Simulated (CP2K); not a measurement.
Crystal: TiP.

```
CELL_PARAMETERS angstrom
3.92487 0.00000 0.00000
1.96243 3.39903 0.00000
1.96243 1.13301 3.20464
ATOMIC_POSITIONS crystal
Ti 0.50000 0.50000 0.50000
P 0.25000 0.25000 0.25000
```

The cell was built by a generator and needn't be a form met in nature.

Base run:

| Quantity | Value |
| --- | --- |
| Program | CP2K 2026.2 |
| Functional | optB88-vdW |
| Potentials or basis | POTENTIAL_UZH Ti GTH-PBE-q12, P GTH-PBE-q5; TZVP-MOLOPT-PBE-GTH basis |
| Density cutoff | 9184 eV |
| k mesh | 8 × 8 × 8 |
| Occupations | fermi-dirac, width 0.05 eV |
| Spin | no spin polarisation |

Its results: band gap on the k mesh none (metal or under the smearing width); pressure 0.2 GPa.

**Question.** After a change of settings the same cell gave: band gap on the k mesh none (metal or under the smearing width); pressure -0.9 GPa. Which change was it?
A. functional from optB88-vdW to LDA
B. functional from optB88-vdW to PBEsol
C. functional from optB88-vdW to PBE
D. functional from optB88-vdW to SCAN

**Answer.** D.

Caveats: the potentials were made for another functional, which shifts forces and pressure; the basis of atomic orbitals isn't converged, which shifts pressures, moduli and gaps.

Not every run made on this cell is shown here.

Timing: 7 timed runs behind this (inputs of 2 atoms) needed 31 s to 1.7 min of wall time each (median 35 s), on one thread of AMD EPYC 9R45 (Zen 5). Among them: PBE single point, 31 s; PBEsol band structure, 35 s; LDA band structure, 35 s; optB88-vdW single point, 35 s; SCAN band structure, 1.7 min. This isn't a like-for-like benchmark. The hosts were shared with other jobs, which can slow a run.
